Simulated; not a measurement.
Theory: DFT PBE, scalar-relativistic, plane waves, PAW. All cells share a 420 eV cutoff and Γ-centred k meshes spaced at most about 0.3 Å⁻¹ (about 0.25 or finer for metals, 2π included). No spin polarisation in the final relaxations.

All energies are static (0 K, no zero-point motion).

Compare these two cells of LuSc2N3, each relaxed at this level.

A.

```
Lu Sc N
1.0
     3.24606    0.00000    0.00000
     0.00000    3.24606    0.00000
     0.00000    0.00000    8.78568
Lu Sc N
1 2 3
Direct
  0.00000 0.00000 0.26766
  0.50000 0.50000 0.60987
  0.50000 0.50000 0.94339
  0.50000 0.00000 0.75796
  0.00000 0.50000 0.75796
  0.00000 0.00000 0.04007
```

B.

```
Lu Sc N
1.0
     5.65862    0.00000    0.00000
    -2.82931    4.90051    0.00000
     0.00000    0.00000    2.93170
Lu Sc N
1 2 3
Direct
  0.00000 0.00000 0.50000
  0.66667 0.33333 0.50000
  0.33333 0.66667 0.50000
  0.50000 0.00000 0.00000
  0.50000 0.50000 0.00000
  0.00000 0.50000 0.00000
```

Question: Which would you expect to be lower, and how large is the difference?

Answer: B is lower, by 0.36 eV/atom. A has space group P4mm (No. 99), 15.4 Å³/atom and no gap on its mesh; B has space group P6/mmm (No. 191), 13.5 Å³/atom and no gap. Counting N atoms around Lu and Sc (those within 1.25 times the shortest such distance or 1.15 times the sum of covalent radii; the shortest distance is added where it is long for a bond; a slash parts the counts of unlike sites), A has Lu 1, Sc 4/8 and B has Lu 12 from 3.2 Å, Sc 6. The denser one is the lower, and pressure would at first widen the difference. Both come from invented guesses. A third cell relaxed alike, in R-3m, lies 281 meV/atom below the lower of the two.

Cells relaxed within their symmetry can be saddle points.

Run times: 3 of the runs behind this (PBE cell relaxation; inputs of 6 atoms) took 3.3 to 11 min of wall time each, on one thread of Arm Neoverse V1. Launch command: `dft run input.yaml --threads 1 --pin off --max-ram 2560MiB --backend cpu --events-out ev --progress --plain --runs-dir out`. The hosts were shared with other jobs. The program was a development build.
